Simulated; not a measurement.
# BaAs2Pd2: the cost of one run

All numbers are computed with an electronic-structure code, driven from Python. The levels of theory stand in the script.

## 1. Starting point

It takes space group I4/mmm (No. 139, tetragonal). The conventional cell has a = 4.531 Å, b = 4.531 Å, c = 10.696 Å, α = 90.00°, β = 90.00°, γ = 90.00°. Ba (site symmetry 4/mmm) has 10 As at 3.50 to 3.94 Å and 8 Pd at 3.50 Å as nearest neighbours. As (site symmetry 4mm) has 4 Pd at 2.59 Å and 1 As at 2.82 Å and 4 Ba at 3.50 Å as nearest neighbours. Around Pd (site symmetry -4m2) lie 4 As at 2.59 Å.

The script holds or builds the structure itself.

## 2. The code

File lattice_baas2pd2.py:

```python
import dft
import numpy as np

def edges_and_angles(cell):
    cell = np.asarray(cell)
    a, b, c = np.linalg.norm(cell, axis=1)
    cosines = cell[1] @ cell[2] / (b * c), cell[0] @ cell[2] / (a * c), cell[0] @ cell[1] / (a * b)
    return (a, b, c, *np.degrees(np.arccos(cosines)))


def main() -> None:
    cell = (
        dft.Lattice.of((-2.265514, 2.265514, 5.348061), (2.265514, -2.265514, 5.348061), (2.265514, 2.265514, -5.348061))
        .atom("Ba", (0.0, 0.0, 0.0))
        .atom("As", (0.631932, 0.631932, 0.0))
        .atom("As", (0.368068, 0.368068, 0.0))
        .atom("Pd", (0.25, 0.75, 0.5))
        .atom("Pd", (0.75, 0.25, 0.5))
    )

    calc = cell.calculation()
    calc = calc.kpoints(8).occupations("fermi_dirac", width=0.15)
    calc = calc.relax(cell=True)

    levels = [("blyp", "d3bj"), ("lda", "none"), ("pbesol", "none")]
    print("level            a       b       c    alpha   beta  gamma  V/atom  steps")
    for name, dispersion in levels:
        seen = []
        run = calc.functional(name, dispersion=dispersion).session().plan()
        res = run.execute(on_event=lambda e: seen.append(e) if e["event"] == "relax_step" else None)
        cell = res.lattice.cell_ang
        label = name if dispersion == "none" else f"{name}+{dispersion}"
        print("{:13s} {:7.4f} {:7.4f} {:7.4f} {:6.2f} {:6.2f} {:6.2f}".format(label, *edges_and_angles(cell)), f"{abs(np.linalg.det(cell)) / len(res.lattice.sites):7.3f} {len(seen):5d}")


if __name__ == "__main__":
    main()
```

## 3. The calls as engine input

The package turns the script's settings into the engine's input (first run):

```yaml
crystal:
  lattice:
    - [-2.265514, 2.265514, 5.348061]
    - [2.265514, -2.265514, 5.348061]
    - [2.265514, 2.265514, -5.348061]
  atoms:
    - { symbol: Ba, position: [0.0, 0.0, 0.0] }
    - { symbol: As, position: [0.631932, 0.631932, 0.0] }
    - { symbol: As, position: [0.368068, 0.368068, 0.0] }
    - { symbol: Pd, position: [0.25, 0.75, 0.5] }
    - { symbol: Pd, position: [0.75, 0.25, 0.5] }
kpoints:
  mp_grid:
    grid: [8, 8, 8]
hamiltonian:
  xc: blyp
  dispersion: d3bj
scf:
  occupations:
    method: fermi_dirac
    width: 0.15
relax:
  cell: {}
```

## 4. Running it

The run is started by

```bash
> python lattice_baas2pd2.py
```

**Question.** How long does this script take on 1 thread of Arm Neoverse V2, shared host, and how much memory does it need?

About 4.3 min, with a peak of 0.66 GiB.
